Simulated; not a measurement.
input.yaml

```yaml
crystal:
  lattice:
    - [-2.3761113122, 2.2015683542, 1.3089182243]
    - [2.2015683542, -2.3761113122, 1.3089182243]
    - [2.7850559437, 2.7850559437, -1.6285939716]
  atoms:
    - { symbol: Ga, position: [0.9896551671, 0.0103448329, 0.0] }
    - { symbol: Ga, position: [0.7603448329, 0.2396551671, 0.5] }
hamiltonian:
  xc: pbesol
  pseudopotentials:
    kind: paw
    paw:
      Ga: "pseudopotentials/Ga.paw"
basis:
  ecutwfc: 420
  fft_grid_basis: typed
kpoints:
  mp_grid: { grid: [15, 15, 9], shift: [0, 0, 0] }
magnetization:
  spin_polarized: false
scf:
  occupations: { method: fermi_dirac, width: 0.1 }
  lower_state_search: "off"
output:
  stress: true
```

Output

```
Warning: the record states the generating functional pbe (its physics header spells it `PBE`), which answers neither for hamiltonian.xc's functional nor for the pbesol family's — results may be inconsistent (PPs are generated against a specific XC)
Engine: dft, aarch64-unknown-linux-gnu
Pseudopotentials: kind: paw
Pseudopotential: Ga, paw, valence charge 13, recommended cutoff 420 eV (normal) 
Functional definition: PBEsol
  exchange = pbesol_x
  correlation = pbesol_c
Crystal: 2 atoms, lattice volume = 32.074 Å³
Basis set: ecut = 420 eV, 625 PW (Γ)
Bands: 17, of which v1, the nominal top of the filled ones, is band 13 counted from 1 (12 counted from 0)
Symmetry: 4 space group operations
Space group: C2/c (ITA 15), of the structure as read, at distance tolerance 3.2e-5 Å
k-points: 544 of 2025
Non-local potential: Ga, projectors of the file, l = 0: 2, l = 1: 2, l = 2: 3, l = 3: 1
PAW form: soft (Blöchl's): semilocal exchange-correlation on the pseudo side does not see the compensation charge
PAW frozen core: Ga, regenerated for the run's functional, and the local potential with it (the file was generated under x = pbe(κ = 0.804, μ = 0.2195149727645171), c = pbe(β = 0.06672455060314922))
PAW one-centre angular grid: Ga, 590 points (default); XC on 64 Gauss nodes
Initial density: superposition of atomic densities (neutral atoms: chi_scale 0, normalization atom), corrected by the library's trained network
Initial wavefunctions: pseudopotential atomic-orbital guess
Functional: x = pbesol(κ = 0.804, μ = 0.12345679012345678), c = pbesol(β = 0.046)
SCF iter   1: F=—  HF=-7486.215970 eV  |F-HF|=—  |Δ(HF+E_count)|=         —  Δρ=2.98e-3  dr2=1.17e-3  ethr=1.77e-3  ⟨swp⟩=5.0  Hψ=43102  notcnv=0
SCF iter   2: F=—  HF=-7486.214653 eV  |F-HF|=—  |Δ(HF+E_count)|=   1.32e-3  Δρ=1.35e-3  dr2=2.73e-4  ethr=4.50e-6  ⟨swp⟩=2.0  Hψ=19397  notcnv=0
SCF iter   3: F=—  HF=-7486.214654 eV  |F-HF|=—  |Δ(HF+E_count)|=   6.23e-7  Δρ=6.73e-4  dr2=8.23e-5  ethr=1.05e-6  ⟨swp⟩=1.0  Hψ=9228  notcnv=0
SCF iter   4: F=—  HF=-7486.214634 eV  |F-HF|=—  |Δ(HF+E_count)|=   1.94e-5  Δρ=9.96e-5  dr2=2.67e-6  ethr=3.16e-7  ⟨swp⟩=2.1  Hψ=11315  notcnv=0
SCF iter   5: F=—  HF=-7486.214635 eV  |F-HF|=—  |Δ(HF+E_count)|=   8.69e-7  Δρ=2.48e-5  dr2=1.71e-7  ethr=1.03e-8  ⟨swp⟩=2.1  Hψ=16036  notcnv=0
SCF iter   6: F=-7486.214635 eV  HF=-7486.214635 eV  |F-HF|=5.48e-9  |Δ(HF+E_count)|=   4.79e-8  Δρ=5.05e-6  dr2=7.06e-9  ethr=3.85e-10  ⟨swp⟩=4.2  Hψ=33147  notcnv=0
SCF 1 converged in 6 iterations: F = -7486.214635 eV  dr2 = 7.06e-9
SCF converged after 6 iterations
Free energy (F): -7486.214635 eV
Harris-Foulkes:  -7486.214635 eV  (|F-HF|=5.48e-9)
Internal energy: -7486.192565 eV  (E = F + TS)
E sigma→0 (E₀):  -7486.203600 eV
Entropy (-TS):   -0.022071 eV (-11.035 meV/atom)
Fermi energy:    11.825881 eV
--- Per-component energies (eV) ---
  E_band       = -21.756614
  E_kinetic    = 234.206890
  E_local      = -3378.777425  (includes V_loc(G=0)·N_el)
  E_nonlocal   = 846.561551
  E_hartree    = 1603.154060
  E_xc         = -140.277280
  E_vxc        = -120.089396  (∫ρ·V_xc dr)
  E_paw        = -3891.698318  (= ΣΔE_a)
  E_vpaw       = -809.963863  (= ΣTr[D̂ρ^β])
  E_aug_tail   = -0.000268  (compensation charges beyond the density's cutoff)
  E_ewald      = -2761.087731
  E_core_change = 1.725956  (= ΣΔE_core)
  E_smearing   = -0.022071  (= −TS)
  E_closure    = -0.000000  (closes the sum)
  Σ components = -7486.214635   (vs F -7486.214635, Δ=0.00e0)
--- Stress (GPa, compression-positive) ---
       10.776004      -0.016046       0.177547
       -0.016046      10.776004       0.177547
        0.177547       0.177547      10.679093
  P = ⅓ Tr σ = 10.7437 GPa (107.437 kbar)
```

Cost: the PBEsol equation of state behind this (2 atoms in its input) took 8.2 s (wall time) on 2 threads of Arm Neoverse V1. The host was shared with other jobs. The program was a development build.
